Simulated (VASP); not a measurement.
# CdTe (F-43m) in VASP: single point with PBE

Aim: the single point of CdTe with PBE.

Everything below comes from runs of VASP 6.6.1. Logs are shortened: lines on timing, memory, paths and dates and some standing lists are left out, and cuts for length are marked.

**Measured values to compare with.**

A printed reference work, data compilation reports, for a bulk crystal of CdTe at 0 K: band gap 1.607 eV.

The results are compared with them further down.

### Step 1. The cell of the first run

It takes space group F-43m (No. 216, cubic). The conventional cell has a = 6.618 Å, b = 6.618 Å, c = 6.618 Å, α = 90.00°, β = 90.00°, γ = 90.00°. Cd (site symmetry -43m) has 4 Te at 2.87 Å within 3.8 Å. Te (site symmetry -43m) has 4 Cd at 2.87 Å within 3.8 Å.

### Step 2. Single point, PBE

Input file INCAR:

```
PREC = Accurate ; ENCUT = 500
EDIFF = 1E-6 ; ISMEAR = 0
SIGMA = 0.05 ; LREAL = F
LASPH = T ; NELM = 120
ALGO = Normal ; ISIF = 2
LWAVE = F ; LCHARG = F
GGA = PE ; NBANDS = 46
GGA_COMPAT = F
```

Input file KPOINTS:

```
regular mesh
0
Gamma
  6 6 6
```

Input file POSCAR:

```
CdTe
1.0
    6.6177529624      0.0000000000      0.0000000000
    0.0000000000     -6.6177529624      0.0000000000
    0.0000000000      0.0000000000     -6.6177529624
Cd Te
4 4
Direct
    0.0000000000      0.5000000000      0.5000000000
    0.5000000000      0.0000000000      0.5000000000
    0.5000000000      0.5000000000      0.0000000000
    0.0000000000      0.0000000000      0.0000000000
    0.7500000000      0.7500000000      0.7500000000
    0.2500000000      0.2500000000      0.7500000000
    0.2500000000      0.7500000000      0.2500000000
    0.7500000000      0.2500000000      0.2500000000
```

Potentials or basis: VASP PAW PBE potentials, release 64 (Cd, Te).

Started as:

```bash
$ cat potpaw_PBE.64/Cd/POTCAR potpaw_PBE.64/Te/POTCAR > POTCAR
$ mpirun -np 1 vasp_std > vasp.out
```

OUTCAR:

```text
PREC = Accurate
   ENCUT = 500
   EDIFF = 1E-6
   ISMEAR = 0
   LREAL = F
   LASPH = T
   NELM = 120
   ISIF = 2
   GGA = PE

 ion  position               nearest neighbor table
   1  0.000  0.500  0.500-   5 2.87   6 2.87   7 2.87   8 2.87
   2  0.500  0.000  0.500-   5 2.87   6 2.87   7 2.87   8 2.87
   3  0.500  0.500  0.000-   5 2.87   6 2.87   7 2.87   8 2.87
   4  0.000  0.000  0.000-   5 2.87   6 2.87   7 2.87   8 2.87
   5  0.750  0.750  0.750-   1 2.87   2 2.87   3 2.87   4 2.87
   6  0.250  0.250  0.750-   1 2.87   2 2.87   3 2.87   4 2.87
   7  0.250  0.750  0.250-   1 2.87   2 2.87   3 2.87   4 2.87
   8  0.750  0.250  0.250-   1 2.87   2 2.87   3 2.87   4 2.87

  LATTYP: Found a simple cubic cell.
 ALAT       =     6.6177529624

  Lattice vectors:

 A1 = (   6.6177529624,   0.0000000000,   0.0000000000)
 A2 = (   0.0000000000,  -6.6177529624,   0.0000000000)
 A3 = (   0.0000000000,   0.0000000000,  -6.6177529624)

Analysis of symmetry for initial positions (statically):
=====================================================================
 Subroutine PRICEL returns following result:

  LATTYP: Found a face centered cubic cell.
 ALAT       =     6.6177529624

  Lattice vectors:

 A1 = (   3.3088764812,   3.3088764812,   0.0000000000)
 A2 = (   3.3088764812,   0.0000000000,  -3.3088764812)
 A3 = (   0.0000000000,   3.3088764812,  -3.3088764812)

   4 primitive cells build up your supercell.

 Routine SETGRP: Setting up the symmetry group for a
 simple cubic supercell.

 Subroutine GETGRP returns: Found 24 space group operations
 (whereof 24 operations were pure point group operations)
 out of a pool of 48 trial point group operations.

The static configuration has the point symmetry T_d .

Analysis of symmetry for dynamics (positions and initial velocities):
=====================================================================
 Subroutine PRICEL returns following result:

  LATTYP: Found a face centered cubic cell.
 ALAT       =     6.6177529624

  Lattice vectors:

 A1 = (   3.3088764812,   3.3088764812,   0.0000000000)
 A2 = (   3.3088764812,   0.0000000000,  -3.3088764812)
 A3 = (   0.0000000000,   3.3088764812,  -3.3088764812)

   4 primitive cells build up your supercell.

 Routine SETGRP: Setting up the symmetry group for a
 simple cubic supercell.

 Subroutine GETGRP returns: Found 24 space group operations
 (whereof 24 operations were pure point group operations)
 out of a pool of 48 trial point group operations.

The dynamic configuration has the point symmetry T_d .

 Subroutine INISYM returns: Found 24 space group operations
 (whereof 24 operations are pure point group operations),
 and found     4 'primitive' translations

----------------------------------------------------------------------------------------

                                     Primitive cell

  volume of cell :      72.4556

  direct lattice vectors                    reciprocal lattice vectors
     3.308876481  3.308876481  0.000000000     0.151108693  0.151108693  0.151108693
     3.308876481  0.000000000 -3.308876481     0.151108693 -0.151108693 -0.151108693
     0.000000000  3.308876481 -3.308876481    -0.151108693  0.151108693 -0.151108693

  length of vectors
     4.679457996  4.679457996  4.679457996     0.261727934  0.261727934  0.261727934

  position of ions in fractional coordinates (direct lattice)
     1.000000000  0.000000000  0.000000000
     0.250000000  0.250000000  0.250000000

  ion indices of the primitive-cell ions
   primitive index   ion index
                 1           1
                 2           5

----------------------------------------------------------------------------------------

 KPOINTS: regular mesh

Automatic generation of k-mesh.
 Grid dimensions read from file:
 generate k-points for:    6    6    6

 Generating k-lattice:

  Cartesian coordinates                     Fractional coordinates (reciprocal lattice)
     0.025184782  0.000000000  0.000000000     0.166666667  0.000000000  0.000000000
     0.000000000 -0.025184782  0.000000000     0.000000000  0.166666667  0.000000000
     0.000000000  0.000000000 -0.025184782     0.000000000  0.000000000  0.166666667

  Length of vectors
     0.025184782  0.025184782  0.025184782

  Shift w.r.t. Gamma in fractional coordinates (k-lattice)
     0.000000000  0.000000000  0.000000000

 Subroutine IBZKPT returns following result:
 ===========================================

 Found     20 irreducible k-points:

 Following reciprocal coordinates:
            Coordinates               Weight
  0.000000  0.000000  0.000000      1.000000
  0.166667  0.000000  0.000000      6.000000
  0.333333  0.000000  0.000000      6.000000
  0.500000  0.000000  0.000000      3.000000
  0.166667  0.166667  0.000000     12.000000
  0.333333  0.166667  0.000000     24.000000
[... 12 lines left out ...]
  0.500000  0.500000  0.333333      6.000000
  0.500000  0.500000  0.500000      1.000000
   k-points           NKPTS =     20   k-points in BZ     NKDIM =     20   number of bands    NBANDS=     46
   number of dos      NEDOS =    301   number of ions     NIONS =      8
   total plane-waves  NPLWV = 110592
   dimension x,y,z NGX =    48 NGY =   48 NGZ =   48
   dimension x,y,z NGXF=    96 NGYF=   96 NGZF=   96
   ions per type =               4   4
   NGX,Y,Z   is equivalent  to a cutoff of  12.06, 12.06, 12.06 a.u.
   NGXF,Y,Z  is equivalent  to a cutoff of  24.12, 24.12, 24.12 a.u.
 SYSTEM =  unknown system
   PREC   = accura    normal or accurate (medium, high low for compatibility)
   ISTART =      0    job   : 0-new  1-cont  2-samecut
   ICHARG =      2    charge: 1-file 2-atom 10-const
   ISPIN  =      1    spin polarized calculation?
   LNONCOLLINEAR =      F non collinear calculations
   LSORBIT =      F    spin-orbit coupling
   LASPH  =      T    aspherical Exc in radial PAW
   ENCUT  =  500.0 eV  36.75 Ry    6.06 a.u.  12.07 12.07 12.07*2*pi/ulx,y,z
   NELM   =    120;   NELMIN=  2; NELMDL= -5     # of ELM steps
   EDIFF  = 0.1E-05   stopping-criterion for ELM
   LREAL  =      F    real-space projection
   EDIFFG = 0.1E-04   stopping-criterion for IOM
   NSW    =      0    number of steps for IOM
   IBRION =     -1    ionic relax: 0-MD 1-quasi-New 2-CG
   NFREE  =      0    steps in history (QN), initial steepest desc. (CG)
   ISIF   =      2    stress and relaxation
   ISYM   =      2    0-nonsym 1-usesym 2-fastsym
   POTIM  = 0.5000    time-step for ionic-motion
   TEBEG  =    0.0;   TEEND  =   0.0 temperature during run
   PSTRESS=    0.0 pullay stress
   NELECT =      72.0000    total number of electrons
   NUPDOWN=      -1.0000    fix difference up-down
   EMIN   =  10.00;   EMAX   =-10.00  energy-range for DOS
   EFERMI =   0.00;   METHOD = LEGACY
   ISMEAR =     0;   SIGMA  =   0.05  broadening in eV -4-tet -1-fermi 0-gaus
   EFERMI_NEDOS =   21; number of points for ismear=-14 and -15
   IALGO  =     38    algorithm
   IMIX   =      4    mixing-type and parameters
     AMIX     =   0.40;   BMIX     =  1.00
     AMIX_MAG =   1.60;   BMIX_MAG =  1.00
  volume/ion in A,a.u.               =      36.23       244.48
  Fermi-wavevector in a.u.,A,eV,Ry     =   1.029142  1.944796 14.410370  1.059132
  Thomas-Fermi vector in A             =   2.163174
   LORBIT       =      0    0 simple, 1 ext, 2 COOP (PROOUT), +10 PAW based schemes
   GGA     = PE    functional components
   LHFCALC =     F    Hartree Fock is set to
   AEXX    =    0.0000 exact exchange contribution
   IVDW    =     0    specifies the selected vdW correction
   LEPSILON=     F    determine dielectric tensor
   LRPA    =     F    only Hartree local field effects (RPA)
 non-spin polarized calculation
 Gauss-broadening in eV      SIGMA  =   0.05
  energy-cutoff  :      500.00
  volume of cell :      289.82
 maximum number of plane-waves:      7400
   NGX = 25   NGY = 25   NGZ = 25

 number of electron      71.9999971 magnetization

 Free energy of the ion-electron system (eV)
  ---------------------------------------------------
  ext. energy  EPLUGINS =         0.00000000
  ---------------------------------------------------
  free energy    TOTEN  =       -19.25139682 eV

  energy without entropy =      -19.25139682  energy(sigma->0) =      -19.25139682

 E-fermi :   2.0349     XC(G=0):  -8.3100

 val. band max:        1.7990044369   @ k =   0.0000   0.0000   0.0000
 cond. band min:       2.3822037917   @ k =   0.0000   0.0000   0.0000
 fundamental gap:      0.5831993548
 Fermi energy:         2.0349068667

 k-point     1 :       0.0000    0.0000    0.0000
  band No.  band energies     occupation
      1      -9.0359      2.00000
      2      -8.5923      2.00000
      3      -8.5923      2.00000
      4      -8.5923      2.00000
      5      -6.2915      2.00000
      6      -6.2915      2.00000
[... 38 lines left out ...]
     45       6.4380      0.00000
     46       6.4380      0.00000

 k-point     2 :       0.1667    0.0000    0.0000
  band No.  band energies     occupation
      1      -9.0053      2.00000
      2      -8.6202      2.00000
      3      -8.5926      2.00000
      4      -8.5926      2.00000
      5      -6.2833      2.00000
      6      -6.2833      2.00000
[... 38 lines left out ...]
     45       6.6779      0.00000
     46       6.6779      0.00000

 k-point     3 :       0.3333    0.0000    0.0000
  band No.  band energies     occupation
      1      -8.9218      2.00000
      2      -8.6984      2.00000
      3      -8.5933      2.00000
      4      -8.5933      2.00000
      5      -6.2603      2.00000
      6      -6.2603      2.00000
[... 822 lines left out ...]
     45       7.1242      0.00000
     46       7.1242      0.00000

 k-point    20 :       0.5000    0.5000    0.5000
  band No.  band energies     occupation
      1      -8.6959      2.00000
      2      -8.6959      2.00000
      3      -8.6959      2.00000
      4      -8.6959      2.00000
      5      -6.2388      2.00000
      6      -6.2388      2.00000
[... 38 lines left out ...]
     45       7.0065      0.00000
     46       7.0065      0.00000

------------------------ aborting loop because EDIFF is reached ----------------------------------------

  FORCE on cell =-STRESS in cart. coord.  units (eV):
  Direction    XX          YY          ZZ          XY          YZ          ZX
  --------------------------------------------------------------------------------------
  -------------------------------------------------------------------------------------
  Total        0.1910688      0.1910688      0.1910688      0.0000000      0.0000000     -0.0000000
  in kB        1.0562549      1.0562549      1.0562549      0.0000000      0.0000000     -0.0000000
  external PRESSURE =       1.0562549 kB  Pullay stress =       0.0000000 kB

 VOLUME and BASIS-vectors are now :
 -----------------------------------------------------------------------------
  energy-cutoff  :      500.00
  volume of cell :      289.82
      direct lattice vectors                 reciprocal lattice vectors
     6.617752962  0.000000000  0.000000000     0.151108693  0.000000000  0.000000000
     0.000000000 -6.617752962  0.000000000     0.000000000 -0.151108693  0.000000000
     0.000000000  0.000000000 -6.617752962     0.000000000  0.000000000 -0.151108693

 POSITION                                       TOTAL-FORCE (eV/Angst)
 -----------------------------------------------------------------------------------
      0.00000     -3.30888     -3.30888         0.000000     -0.000000     -0.000000
      3.30888      0.00000     -3.30888        -0.000000      0.000000     -0.000000
      3.30888     -3.30888      0.00000        -0.000000      0.000000      0.000000
      0.00000      0.00000      0.00000        -0.000000     -0.000000     -0.000000
      4.96331     -4.96331     -4.96331         0.000000     -0.000000      0.000000
      1.65444     -1.65444     -4.96331         0.000000      0.000000      0.000000
      1.65444     -4.96331     -1.65444         0.000000      0.000000     -0.000000
      4.96331     -1.65444     -1.65444        -0.000000     -0.000000      0.000000
 -----------------------------------------------------------------------------------
    total drift:                                0.000000     -0.000000      0.000000

  FREE ENERGIE OF THE ION-ELECTRON SYSTEM (eV)
  ---------------------------------------------------
  free  energy   TOTEN  =       -19.2513968160 eV

  energy  without entropy=      -19.2513968160  energy(sigma->0) =      -19.25139682
```

It took 5.1 min on 1 thread of Oxide Virtual Turin-like, shared host; peak memory 0.41 GiB.

Results:

```yaml
Free_energy: -19.2514 eV
Pressure: 0.1 GPa
Band_gap_on_the_k_mesh: 0.58 eV
```

Caveat: semilocal functionals underestimate gaps, and a narrow one can read as zero; spin-orbit coupling is left out, which moves the levels of the heavy elements.

### Step 3. How close it comes

Step 2. A measured gap of CdTe is 1.607 eV (0 K; a printed reference work, data compilation); the calculated 0.58 eV misses it by -1.02 eV. So large a miss can be the level of theory's own, or it may mean another phase, state or a wrong row. Spin-orbit coupling on Cd, Te is left out. The value is that of PBE, without temperature or zero-point motion. Semilocal functionals fall short of measured gaps as a rule.
